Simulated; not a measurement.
## Molecular dynamics of ThP (rocksalt structure)

The computed numbers are results of PBE, scalar-relativistic (no spin polarisation) in a plane-wave PAW code at 420 eV, 2×2×2 k-mesh, Gaussian smearing of 0.05 eV; PAW files: the program's generated set soft_2.

The start was a prototype's sites filled with these elements; the Crystallography Open Database holds the compound in this structure.

A 3×2×2 supercell of the relaxed crystal (24 atoms) starts from its ideal positions with Maxwell–Boltzmann velocities for 900 K; NVT with a Langevin thermostat, time step 3.0 fs.

```yaml
crystal:
  lattice:
    - [0.0, 8.7867774675, 8.7867774675]
    - [5.857851645, 0.0, 5.857851645]
    - [5.857851645, 5.857851645, 0.0]
  atoms:
    - { symbol: Th, position: [0.1666666667, 0.25, 0.25] }
    - { symbol: P, position: [0.0, 0.0, 0.0] }
    - { symbol: Th, position: [0.1666666667, 0.25, 0.75] }
    - { symbol: P, position: [0.0, 0.0, 0.5] }
    - { symbol: Th, position: [0.1666666667, 0.75, 0.25] }
    - { symbol: P, position: [0.0, 0.5, 0.0] }
    - { symbol: Th, position: [0.1666666667, 0.75, 0.75] }
    - { symbol: P, position: [0.0, 0.5, 0.5] }
    - { symbol: Th, position: [0.5, 0.25, 0.25] }
    - { symbol: P, position: [0.3333333333, 0.0, 0.0] }
    - { symbol: Th, position: [0.5, 0.25, 0.75] }
    - { symbol: P, position: [0.3333333333, 0.0, 0.5] }
    - { symbol: Th, position: [0.5, 0.75, 0.25] }
    - { symbol: P, position: [0.3333333333, 0.5, 0.0] }
    - { symbol: Th, position: [0.5, 0.75, 0.75] }
    - { symbol: P, position: [0.3333333333, 0.5, 0.5] }
    - { symbol: Th, position: [0.8333333333, 0.25, 0.25] }
    - { symbol: P, position: [0.6666666667, 0.0, 0.0] }
    - { symbol: Th, position: [0.8333333333, 0.25, 0.75] }
    - { symbol: P, position: [0.6666666667, 0.0, 0.5] }
    - { symbol: Th, position: [0.8333333333, 0.75, 0.25] }
    - { symbol: P, position: [0.6666666667, 0.5, 0.0] }
    - { symbol: Th, position: [0.8333333333, 0.75, 0.75] }
    - { symbol: P, position: [0.6666666667, 0.5, 0.5] }
basis:
  ecutwfc: 420
  ecutrho_ratio: 4
kpoints:
  mp_grid: { grid: [2, 2, 2] }
hamiltonian:
  xc: pbe
scf:
  occupations: { method: gaussian, width: 0.05 }
output:
  forces: true
  stress: true
  eigenvalues: true
md:
  timestep: 3.0
  n_steps: 40
  ensemble: nvt_langevin
  temperature: 900
  initial_velocities: maxwell_boltzmann
  seed: 80525
```

Launched as:
```sh
dft run input.yaml --threads 8 --pin off --max-ram 12288MiB --backend cpu --events-out ev --progress --plain --runs-dir out
```

**Question.** How do temperature, potential energy and pressure develop over the first steps?

**Answer.** Kinetic energy flows into the lattice: the temperature goes from 862 K to a minimum of 448 K at 27 fs and stands at 801 K after 120 fs, with the potential energy 119 meV/atom over the start. Starting from the bottom of their wells, the modes swing together and trade kinetic for potential energy, and the thermostat adds or takes energy besides: kinetic plus potential energy has changed by 111 meV/atom at the last step. On so few atoms its random kicks make the temperature jump from step to step. The run is far too short for thermal averages. The temperature counts 3N degrees of freedom, and the pressure holds the kinetic part.

| t (fs) | T (K) | E_pot − E_pot(0) (meV/atom) | P (GPa) | rms shift (Å) |
| --- | --- | --- | --- | --- |
| 0.0 | 862 | 0.0 | 0.38 | 0.000 |
| 3.0 | 840 | 1.4 | 0.39 | 0.017 |
| 6.0 | 857 | 5.4 | 0.47 | 0.033 |
| 9.0 | 826 | 11.7 | 0.57 | 0.049 |
| 12.0 | 699 | 19.7 | 0.64 | 0.063 |
| 15.0 | 711 | 28.6 | 0.80 | 0.077 |
| 18.0 | 520 | 37.6 | 0.85 | 0.088 |
| 21.0 | 525 | 46.5 | 1.01 | 0.098 |
| 24.0 | 479 | 55.0 | 1.12 | 0.107 |
| 27.0 | 448 | 62.8 | 1.22 | 0.115 |
| 30.0 | 464 | 70.0 | 1.34 | 0.122 |
| 33.0 | 495 | 75.8 | 1.43 | 0.129 |
| 36.0 | 556 | 79.3 | 1.50 | 0.133 |
| 39.0 | 539 | 80.5 | 1.49 | 0.137 |
| 42.0 | 558 | 80.5 | 1.47 | 0.140 |
| 45.0 | 565 | 79.7 | 1.44 | 0.143 |
| 48.0 | 583 | 78.3 | 1.40 | 0.145 |
| 51.0 | 587 | 76.2 | 1.35 | 0.147 |
| 54.0 | 596 | 74.0 | 1.31 | 0.148 |
| 57.0 | 585 | 72.1 | 1.26 | 0.150 |
| 60.0 | 577 | 70.8 | 1.23 | 0.151 |
| 63.0 | 636 | 71.1 | 1.27 | 0.152 |
| 66.0 | 620 | 73.3 | 1.30 | 0.154 |
| 69.0 | 629 | 76.6 | 1.38 | 0.156 |
| 72.0 | 610 | 79.5 | 1.43 | 0.158 |
| 75.0 | 640 | 81.8 | 1.50 | 0.159 |
| 78.0 | 662 | 84.6 | 1.57 | 0.161 |
| 81.0 | 717 | 87.9 | 1.66 | 0.164 |
| 84.0 | 718 | 91.2 | 1.72 | 0.167 |
| 87.0 | 712 | 93.4 | 1.77 | 0.170 |
| 90.0 | 729 | 93.9 | 1.80 | 0.172 |
| 93.0 | 687 | 93.9 | 1.80 | 0.172 |
| 96.0 | 675 | 94.4 | 1.82 | 0.174 |
| 99.0 | 734 | 95.2 | 1.88 | 0.175 |
| 102.0 | 745 | 95.7 | 1.90 | 0.176 |
| 105.0 | 817 | 96.3 | 1.95 | 0.177 |
| 108.0 | 810 | 98.1 | 1.97 | 0.178 |
| 111.0 | 830 | 101.2 | 2.03 | 0.181 |
| 114.0 | 783 | 106.0 | 2.07 | 0.183 |
| 117.0 | 816 | 112.1 | 2.17 | 0.187 |
| 120.0 | 801 | 118.6 | 2.25 | 0.190 |

Positions (Å) and forces (eV/Å) at t = 84.0 fs:

```xyz
24
Lattice="0.000 8.787 8.787 5.858 0.000 5.858 5.858 5.858 0.000" Properties=species:S:1:pos:R:3:forces:R:3 pbc="T T T"
Th    2.778    3.020    2.938    0.799   -0.473   -0.477
P    -0.025    0.012   -0.131    0.224    0.143    0.754
Th    5.895    5.855    2.818   -0.881   -0.923    0.377
P     2.775    2.923   -0.008    2.094    0.126    0.240
Th    5.973    2.889    5.797   -1.835    0.588    0.573
P     2.847    0.042    2.847    0.455   -0.022   -0.174
Th    8.771    5.940    5.656   -0.069   -0.488    1.080
P     5.916    2.843    3.078   -0.482    0.337   -1.518
Th    2.848    6.016    5.987    0.777   -0.627   -0.791
P    -0.170    2.725    2.831    0.988    1.571    0.521
Th    5.887    8.837    5.870    0.008   -0.537   -0.035
P     2.869    5.856    2.749    0.298    0.378    0.734
Th    5.810    5.846    8.832    0.468   -0.402   -0.339
P     3.011    2.980    5.778   -0.341    0.354    0.163
Th    8.765    8.808    8.658   -0.647   -0.400    0.563
P     5.888    6.032    5.831   -0.451   -1.112   -0.057
Th    2.962    8.701    8.744   -0.606    0.416   -0.051
P     0.000    5.720    5.976    0.218    1.215   -0.424
Th    5.983   11.824    8.865   -0.964   -1.094    0.020
P     2.991    9.010    5.758   -0.578   -2.034    0.274
Th    5.735    8.666   11.715    0.809    0.393   -0.347
P     2.996    5.787    8.949   -0.437    0.433   -1.053
Th    8.872   11.680   11.748   -0.618    1.328    0.280
P     5.771    8.691    8.830    0.768    0.830   -0.313
```

It ran for 5.7 min on 8 threads of Arm Neoverse V1, on a shared host, peak memory 3.6 GiB.

No spin–orbit coupling, a notable omission for heavy elements. The k-mesh is coarse, so small energy differences aren't converged.
